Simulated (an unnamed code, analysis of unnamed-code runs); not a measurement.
**F centre in CaO: optical absorption band, PBE**

How near does this set-up come to the measured optical absorption band? Subject: F centre in CaO. Set-up: PBE, 64-site cell, PBE lattice, 420 eV, k: the zone centre alone, no relaxation. The model is a cell of 64 host atoms with 1 O taken out. The excitation energy is a difference of total energies with one electron moved up within one spin channel.

What was measured. Vertical absorption energy: 3.1 eV, by optical absorption (quoted in “Electronic Structure of the F Center in the Alkaline Earth Oxides”, 1976, T. M. Wilson and R. F. Wood, quoting earlier work (1968)). The runs below try to reproduce this.

Calculated with the unnamed code; plane-wave PAW DFT, PBE; single point on the structure as built of a defect supercell.

**1. Set-up**

The cell holds 63 atoms: 32 Ca and 31 O. Its edges and angles: a = 9.662 Å, b = 9.662 Å, c = 9.662 Å, α = 90.0°, β = 90.0°, γ = 90.0°. It derives from CaO (space group Fm-3m). Nearest the centre at fractional (0.250, 0.500, 0.500): Ca28 at 2.42 Å, Ca27 at 2.42 Å, Ca12 at 2.42 Å, Ca19 at 2.42 Å, Ca25 at 2.42 Å, Ca56 at 2.42 Å, O24 at 3.42 Å, O16 at 3.42 Å.

The host's primitive cell comes from a first run (plane-wave PAW DFT, PBE; relaxation of the host's cell and atoms): vectors of 3.416, 3.416 and 3.416 Å. That is 14.09 Å³ an atom. The supercell is built on it.

**2. Single point on the structure as built, charge 0**

The atoms are left on the sites where they were put, and the energy is taken there.

Contents of relax/input.yaml:

```yaml
crystal:
  lattice:
    - [9.66155723, 0.0, 0.0]
    - [0.0, 9.66155723, 0.0]
    - [0.0, 0.0, 9.66155723]
  atoms:
    - { symbol: Ca, position: [0.0, 0.0, 0.0] }
    - { symbol: Ca, position: [0.0, 0.25, 0.25] }
    - { symbol: Ca, position: [0.25, 0.0, 0.25] }
    - { symbol: Ca, position: [0.25, 0.25, 0.0] }
    - { symbol: O, position: [0.0, 0.0, 0.25] }
    - { symbol: O, position: [0.0, 0.25, 0.0] }
    - { symbol: O, position: [0.25, 0.0, 0.0] }
    - { symbol: O, position: [0.25, 0.25, 0.25] }
    - { symbol: Ca, position: [0.0, 0.0, 0.5] }
    - { symbol: Ca, position: [0.0, 0.25, 0.75] }
    - { symbol: Ca, position: [0.25, 0.0, 0.75] }
    - { symbol: Ca, position: [0.25, 0.25, 0.5] }
    - { symbol: O, position: [0.0, 0.0, 0.75] }
    - { symbol: O, position: [0.0, 0.25, 0.5] }
    - { symbol: O, position: [0.25, 0.0, 0.5] }
    - { symbol: O, position: [0.25, 0.25, 0.75] }
    - { symbol: Ca, position: [0.0, 0.5, 0.0] }
    - { symbol: Ca, position: [0.0, 0.75, 0.25] }
    - { symbol: Ca, position: [0.25, 0.5, 0.25] }
    - { symbol: Ca, position: [0.25, 0.75, 0.0] }
    - { symbol: O, position: [0.0, 0.5, 0.25] }
    - { symbol: O, position: [0.0, 0.75, 0.0] }
    - { symbol: O, position: [0.25, 0.5, 0.0] }
    - { symbol: O, position: [0.25, 0.75, 0.25] }
    - { symbol: Ca, position: [0.0, 0.5, 0.5] }
    - { symbol: Ca, position: [0.0, 0.75, 0.75] }
    - { symbol: Ca, position: [0.25, 0.5, 0.75] }
    - { symbol: Ca, position: [0.25, 0.75, 0.5] }
    - { symbol: O, position: [0.0, 0.5, 0.75] }
    - { symbol: O, position: [0.0, 0.75, 0.5] }
    - { symbol: O, position: [0.25, 0.75, 0.75] }
    - { symbol: Ca, position: [0.5, 0.0, 0.0] }
    - { symbol: Ca, position: [0.5, 0.25, 0.25] }
    - { symbol: Ca, position: [0.75, 0.0, 0.25] }
    - { symbol: Ca, position: [0.75, 0.25, 0.0] }
    - { symbol: O, position: [0.5, 0.0, 0.25] }
    - { symbol: O, position: [0.5, 0.25, 0.0] }
    - { symbol: O, position: [0.75, 0.0, 0.0] }
    - { symbol: O, position: [0.75, 0.25, 0.25] }
    - { symbol: Ca, position: [0.5, 0.0, 0.5] }
    - { symbol: Ca, position: [0.5, 0.25, 0.75] }
    - { symbol: Ca, position: [0.75, 0.0, 0.75] }
    - { symbol: Ca, position: [0.75, 0.25, 0.5] }
    - { symbol: O, position: [0.5, 0.0, 0.75] }
    - { symbol: O, position: [0.5, 0.25, 0.5] }
    - { symbol: O, position: [0.75, 0.0, 0.5] }
    - { symbol: O, position: [0.75, 0.25, 0.75] }
    - { symbol: Ca, position: [0.5, 0.5, 0.0] }
    - { symbol: Ca, position: [0.5, 0.75, 0.25] }
    - { symbol: Ca, position: [0.75, 0.5, 0.25] }
    - { symbol: Ca, position: [0.75, 0.75, 0.0] }
    - { symbol: O, position: [0.5, 0.5, 0.25] }
    - { symbol: O, position: [0.5, 0.75, 0.0] }
    - { symbol: O, position: [0.75, 0.5, 0.0] }
    - { symbol: O, position: [0.75, 0.75, 0.25] }
    - { symbol: Ca, position: [0.5, 0.5, 0.5] }
    - { symbol: Ca, position: [0.5, 0.75, 0.75] }
    - { symbol: Ca, position: [0.75, 0.5, 0.75] }
    - { symbol: Ca, position: [0.75, 0.75, 0.5] }
    - { symbol: O, position: [0.5, 0.5, 0.75] }
    - { symbol: O, position: [0.5, 0.75, 0.5] }
    - { symbol: O, position: [0.75, 0.5, 0.5] }
    - { symbol: O, position: [0.75, 0.75, 0.75] }
basis:
  ecutwfc: 420
  xc_grid: 2
hamiltonian:
  xc: pbe
kpoints:
  mp_grid: { grid: [1, 1, 1] }
magnetization:
  spin_polarized: true
  initial_magnetization: 0
  spin_locking: { lock_magnetization: hard }
scf:
  occupations: { method: fermi_dirac, width: 0.01 }
  max_iter: 60
output:
  forces: true
checkpoint:
  write: "../relax.run"
  compress: false
  write_wavefunctions: true
  write_every: 100000
```

Started as:

```bash
> dft run input.yaml --threads 2 --pin off --max-ram 3768MiB --backend cpu --events-out ev --progress --plain --runs-dir out
```

Numbers of over 12 decimals in the logs are rounded to 6 here.

Log:

```text
[... repeated set-up lines and file paths are left out, and long positions are rounded to six places ...]
Engine: dft, x86_64-unknown-linux-gnu
Pseudopotentials: kind: paw
Pseudopotential: Ca, paw, valence charge 10, recommended cutoff 420 eV (normal), Ca.paw
Pseudopotential: O, paw, valence charge 6, recommended cutoff 420 eV (normal), O.paw
Functional definition: PBE
  parameter kappa = 0.804
  parameter beta = 0.066725
  exchange = pbe_x(kappa = kappa, mu = beta*pi^2/3)
  correlation = pbe_c(beta = beta)
Crystal: 63 atoms, lattice volume = 901.865 Å³
Basis set: ecut = 420 eV, 17557 PW (Γ), exchange–correlation on 144×144×144 points (8 copies of the dense FFT grid, shifted against one another)
Bands: 316, of which v1, the nominal top of the filled ones, is band 253 counted from 1 (252 counted from 0)
Symmetry: 48 space group operations
Space group: Pm-3m (ITA 221), of the structure as read, at distance tolerance 9.7e-5 Å
k-points: 1
Non-local potential: Ca, projectors of the file, l = 0: 3, l = 1: 2, l = 2: 2
Non-local potential: O, projectors of the file, l = 0: 2, l = 1: 2, l = 2: 1
PAW form: soft (Blöchl's): semilocal exchange-correlation on the pseudo side does not see the compensation charge
PAW one-centre angular grid: Ca, 110 points (default); XC on 64 Gauss nodes
PAW one-centre angular grid: O, 110 points (default); XC on 64 Gauss nodes
Initial density: superposition of atomic densities (chi_scale 0.1, normalization cell, long waves kept (reshape's long-wave potential 0.39 eV rms))
Initial wavefunctions: pseudopotential atomic-orbital guess
Functional: x = pbe(κ = 0.804, μ = 0.219515), c = pbe(β = 0.066725)
SCF iter   1: F=—  HF=-75854.346274 eV  |F-HF|=—  |Δ(HF+E_count)|=         —  Δρ=5.06e-2 (↑5.06e-2 ↓5.06e-2)  dr2=9.34e1  dr2_m=0.00e0  M=0.000 μB ∫|m|=0.000 μB  β_m=0.30  ethr=3.10e-3  ⟨swp⟩=7.0  Hψ=1313  notcnv=0  defer=35
preconditioner: auto → Resta (q_TF=auto, 2.478 Å⁻¹)  ε∞=3.5  [insulator: Δε(μ)=1.615 eV  Ē_g=16.561 eV  σ=0.010 eV  W_gap=1.00  n_scr=250 (ndim 8)  ℏωp=26.0 eV  f_vac=0.000  D(μ)=0.00/eV (n_scr^D=0)  ε∞_Penn≈3.5]
spin=Collinear: Resta preconditioning applied to the charge; magnetization (m = ρ↑ − ρ↓) channel mixes plain (no charge-response kernel on spin).
SCF iter   2: F=—  HF=-75835.750065 eV  |F-HF|=—  |Δ(HF+E_count)|=    1.86e1  Δρ=1.82e-2 (↑1.82e-2 ↓1.82e-2)  dr2=1.46e1  dr2_m=0.00e0  M=0.000 μB ∫|m|=0.000 μB  β_m=0.36  ethr=3.10e-3  ⟨swp⟩=4.0  Hψ=628  notcnv=0  defer=56
SCF iter   3: F=—  HF=-75833.265474 eV  |F-HF|=—  |Δ(HF+E_count)|=    2.48e0  Δρ=1.05e-2 (↑1.05e-2 ↓1.05e-2)  dr2=4.94e0  dr2_m=0.00e0  M=0.000 μB ∫|m|=0.000 μB  β_m=0.59  ethr=2.88e-3  ⟨swp⟩=4.0  Hψ=596  notcnv=0  defer=54
SCF iter   4: F=—  HF=-75833.138267 eV  |F-HF|=—  |Δ(HF+E_count)|=   1.27e-1  Δρ=2.95e-3 (↑2.95e-3 ↓2.95e-3)  dr2=2.67e-1  dr2_m=0.00e0  M=0.000 μB ∫|m|=0.000 μB  β_m=0.76  ethr=9.77e-4  ⟨swp⟩=2.0  Hψ=626  notcnv=0  defer=54
SCF iter   5: F=—  HF=-75833.276385 eV  |F-HF|=—  |Δ(HF+E_count)|=   1.38e-1  Δρ=1.95e-3 (↑1.95e-3 ↓1.95e-3)  dr2=1.18e-1  dr2_m=0.00e0  M=0.000 μB ∫|m|=0.000 μB  β_m=0.62  ethr=5.29e-5  ⟨swp⟩=2.0  Hψ=495  notcnv=0  defer=54
SCF iter   6: F=—  HF=-75833.260073 eV  |F-HF|=—  |Δ(HF+E_count)|=   1.63e-2  Δρ=3.32e-4 (↑3.32e-4 ↓3.32e-4)  dr2=3.27e-3  dr2_m=0.00e0  M=0.000 μB ∫|m|=0.000 μB  β_m=0.78  ethr=2.34e-5  ⟨swp⟩=2.0  Hψ=396  notcnv=0  defer=54
SCF iter   7: F=—  HF=-75833.264334 eV  |F-HF|=—  |Δ(HF+E_count)|=   4.26e-3  Δρ=9.35e-5 (↑9.35e-5 ↓9.35e-5)  dr2=2.14e-4  dr2_m=0.00e0  M=0.000 μB ∫|m|=0.000 μB  β_m=0.89  ethr=6.46e-7  ⟨swp⟩=2.0  Hψ=396  notcnv=0  defer=54
SCF iter   8: F=—  HF=-75833.264692 eV  |F-HF|=—  |Δ(HF+E_count)|=   3.58e-4  Δρ=6.95e-5 (↑6.95e-5 ↓6.95e-5)  dr2=1.41e-4  dr2_m=0.00e0  M=0.000 μB ∫|m|=0.000 μB  β_m=0.69  ethr=4.22e-8  ⟨swp⟩=2.0  Hψ=480  notcnv=0  defer=54
SCF iter   9: F=—  HF=-75833.264672 eV  |F-HF|=—  |Δ(HF+E_count)|=   2.03e-5  Δρ=1.11e-5 (↑1.11e-5 ↓1.11e-5)  dr2=3.07e-6  dr2_m=0.00e0  M=0.000 μB ∫|m|=0.000 μB  β_m=0.77  ethr=2.79e-8  ⟨swp⟩=2.0  Hψ=386  notcnv=0  defer=54
SCF iter  10: F=—  HF=-75833.266643 eV  |F-HF|=—  |Δ(HF+E_count)|=   1.97e-3  Δρ=2.05e-6 (↑2.05e-6 ↓2.05e-6)  dr2=1.26e-7  dr2_m=0.00e0  M=0.000 μB ∫|m|=0.000 μB  β_m=0.80  ethr=6.06e-10  ⟨swp⟩=2.0  Hψ=387  notcnv=0  defer=54
SCF iter  11: F=-75833.266643 eV  HF=-75833.266643 eV  |F-HF|=9.33e-9  |Δ(HF+E_count)|=   2.22e-7  Δρ=1.05e-6 (↑1.05e-6 ↓1.05e-6)  dr2=3.11e-8  dr2_m=0.00e0  M=0.000 μB ∫|m|=0.000 μB  ethr=1.98e-11  ⟨swp⟩=24.0  Hψ=2062  notcnv=0
SCF 1 converged in 11 iterations: F = -75833.266643 eV  dr2 = 3.11e-8
  greatest PAW one-centre occupation: 0.995 electrons in one spin orbital (limit 2), on the Ca atom at site 27 (counted from 0), in its partial waves of l = 0
SCF converged after 11 iterations
Stability checked in part: among states of this total moment a probe did not find this state unstable; a lower state of another moment was not looked for (fixed_total_moment; see scf.lower_state_search)
Magnetization: 0.0000 μB (253.0000 up, 253.0000 down)
Absolute magnetization: 0.0000 μB (∫|ρ↑−ρ↓|)
Spin contamination: 0.0000 ħ² per cell (⟨S²⟩ above its minimum at these occupations)
Per-site moments (μB) at R_I (Å): [(0.0, 0.996348), (0.0, 0.996348), (0.0, 0.996348), [... 60 left out ...]
Free energy (F): -75833.266643 eV
Harris-Foulkes:  -75833.266643 eV  (|F-HF|=9.33e-9)
Internal energy: -75833.266643 eV  (E = F + TS)
E sigma→0 (E₀):  -75833.266643 eV
Fermi energy:    10.475170 (↑ 10.475170, ↓ 10.475170) eV
--- Per-component energies (eV) ---
  E_band       = -3366.602579
  E_kinetic    = 14411.494221
  E_local      = -28933.722318  (includes V_loc(G=0)·N_el)
  E_nonlocal   = 3519.119850
  E_hartree    = 9643.877950
  E_xc         = -6746.109075
  E_vxc        = -8485.667937  (∫ρ·V_xc dr)
  E_paw        = -32363.511278  (= ΣΔE_a)
  E_vpaw       = -3165.662595  (= ΣTr[D̂ρ^β])
  E_aug_tail   = 0.074201  (compensation charges beyond the density's cutoff)
  E_ewald      = -35364.490194
  E_smearing   = -0.000000  (= −TS)
  E_closure    = 0.000000  (closes the sum)
  Σ components = -75833.266643   (vs F -75833.266643, Δ=0.00e0)
--- Forces (eV/Å), atoms counted from 1 ---
  atom   1  Ca    -0.00293195    -0.00000000     0.00000000
  atom   2  Ca     0.00453585     0.00453585     0.00453585
  [... 5 atoms left out ...]
  atom   8  O     -0.00000000     0.03181523     0.03181523
  [... 3 atoms left out ...]
  atom  12  Ca    -0.00000000    -0.62386698     0.00000000
  [... 1 atom left out ...]
  atom  14  O      0.03181523     0.03181523     0.00000000
  [... 4 atoms left out ...]
  atom  19  Ca    -0.00000000     0.00000000    -0.62386698
  [... 4 atoms left out ...]
  atom  24  O     -0.00000000    -0.03181523     0.03181523
  atom  25  Ca    -0.62386698     0.00000000     0.00000000
  [... 1 atom left out ...]
  atom  27  Ca    -0.00000000     0.00000000     0.62386698
  atom  28  Ca    -0.00000000     0.62386698    -0.00000000
  [... 2 atoms left out ...]
  atom  31  O     -0.00000000    -0.03181523    -0.03181523
  [... 24 atoms left out ...]
  atom  56  Ca     0.62386698    -0.00000000     0.00000000
  [... 7 atoms left out ...]
  max |Σ_I F_I| component: 3.33e-16 eV/Å
--- Band table (eV) ---
  k-point 0 ↑: bands = ["-30.2881", "-30.2332", "-30.2284", "-30.2284", [... 308 left out ...] "15.1123", "15.1123", "15.2003", "15.2003"]
  k-point 0 ↓: bands = ["-30.2881", "-30.2332", "-30.2284", "-30.2284", [... 308 left out ...] "15.1123", "15.1123", "15.2003", "15.2003"]
```

The job ended after 28 s (2 threads of AMD EPYC 9R45, shared host; peak memory 1.7 GiB; 55 s of CPU time).

The column dr2 measures how far the density is from self-consistency, as an energy; F and HF (Harris–Foulkes) agree once it is small.

The run converged, but on settings that a careful run would not use, so its numbers are not the defect's.

**3. Ground state**

Both spins' levels are needed to pick the two between which the electron moves, so the ground state is solved with empty bands.

This step: plane-wave PAW DFT, PBE; single point of a defect supercell.

Contents of ground/input.yaml:

```yaml
crystal:
  lattice:
    - [9.66155723, 0.0, 0.0]
    - [0.0, 9.66155723, 0.0]
    - [0.0, 0.0, 9.66155723]
  atoms:
    - { symbol: Ca, position: [0.0, 0.0, 0.0] }
    - { symbol: Ca, position: [0.0, 0.25, 0.25] }
[... 9 atom lines left out ...]
    - { symbol: Ca, position: [0.25, 0.25, 0.5] }
[... 3 atom lines left out ...]
    - { symbol: O, position: [0.25, 0.25, 0.75] }
[... 2 atom lines left out ...]
    - { symbol: Ca, position: [0.25, 0.5, 0.25] }
[... 4 atom lines left out ...]
    - { symbol: O, position: [0.25, 0.75, 0.25] }
    - { symbol: Ca, position: [0.0, 0.5, 0.5] }
[... 1 atom line left out ...]
    - { symbol: Ca, position: [0.25, 0.5, 0.75] }
    - { symbol: Ca, position: [0.25, 0.75, 0.5] }
    - { symbol: O, position: [0.0, 0.5, 0.75] }
    - { symbol: O, position: [0.0, 0.75, 0.5] }
    - { symbol: O, position: [0.25, 0.75, 0.75] }
[... 24 atom lines left out ...]
    - { symbol: Ca, position: [0.5, 0.5, 0.5] }
[... 3 atom lines left out ...]
    - { symbol: O, position: [0.5, 0.5, 0.75] }
[... 2 atom lines left out ...]
    - { symbol: O, position: [0.75, 0.75, 0.75] }
basis:
  ecutwfc: 420
  xc_grid: 2
hamiltonian:
  xc: pbe
kpoints:
  mp_grid: { grid: [1, 1, 1] }
magnetization:
  spin_polarized: true
  initial_magnetization: 0
  spin_locking: { lock_magnetization: hard }
scf:
  occupations: { method: fermi_dirac, width: 0.01 }
  max_iter: 60
  n_extra_bands: 30
  lower_state_search: "off"
output:
  forces: true
  eigenvalues: true
  eigenstates: { localisation: true }
checkpoint:
  read: "../relax.run"
  write: "../ground.run"
  compress: false
  write_wavefunctions: true
  write_every: 100000
```

Log:

```text
[...]
Crystal: 63 atoms, lattice volume = 901.865 Å³
Basis set: ecut = 420 eV, 17557 PW (Γ), exchange–correlation on 144×144×144 points (8 copies of the dense FFT grid, shifted against one another)
Bands: 283, of which v1, the nominal top of the filled ones, is band 253 counted from 1 (252 counted from 0)
Symmetry: 48 space group operations
[...]
k-points: 1
[...]
Stability of the state it starts from, as read at its close in the collinear treatment: not read negative (a value of 1 − χ₀K of 0.66, by a stability probe under the symmetry group of the SCF that read it); read among states of the locked total moment alone; [...]
[...]
--- Forces (eV/Å), atoms counted from 1 ---
  atom   1  Ca    -0.00295609    -0.00000000    -0.00000000
  atom   2  Ca     0.00452813     0.00452813     0.00452813
  [... 5 atoms left out ...]
  atom   8  O      0.00000000     0.03181622     0.03181622
  [... 3 atoms left out ...]
  atom  12  Ca     0.00000000    -0.62387529     0.00000000
  [... 1 atom left out ...]
  atom  14  O      0.03181622     0.03181622     0.00000000
  [... 4 atoms left out ...]
  atom  19  Ca     0.00000000     0.00000000    -0.62387529
  [... 4 atoms left out ...]
  atom  24  O      0.00000000    -0.03181622     0.03181622
  atom  25  Ca    -0.62387529     0.00000000     0.00000000
  [... 1 atom left out ...]
  atom  27  Ca     0.00000000     0.00000000     0.62387529
  atom  28  Ca     0.00000000     0.62387529     0.00000000
  [... 2 atoms left out ...]
  atom  31  O     -0.00000000    -0.03181622    -0.03181622
  [... 24 atoms left out ...]
  atom  56  Ca     0.62387529     0.00000000     0.00000000
  [... 7 atoms left out ...]
  max |Σ_I F_I| component: 3.20e-16 eV/Å
--- Band table (eV) ---
[...]
[key lines of the parts left out:]
SCF converged after 2 iterations
Magnetization: 0.0000 μB (253.0000 up, 253.0000 down)
Free energy (F): -75833.266643 eV
Fermi energy:    10.475173 (↑ 10.475173, ↓ 10.475173) eV
```

It took 3.4 s on 2 threads; peak memory 1.2 GiB; 6.4 s of CPU time.

The run converged, but on settings that a careful run would not use, so its numbers are not the defect's.

[end of part 1 of 2]

[Logs are printed without paths, hosts, clocks, repeated set-up lines and the standing remarks that a program may print on its own settings, such as how far it seeks lower states.]

[Hosts, paths, dates, database ids (printed as entryN), source tags and the programs' standing remarks are cut or masked in the printed files.]

[For some hosts the program warned that the k-mesh of the response run may be too coarse for force constants and the static dielectric constant; such warnings are not shown here.]
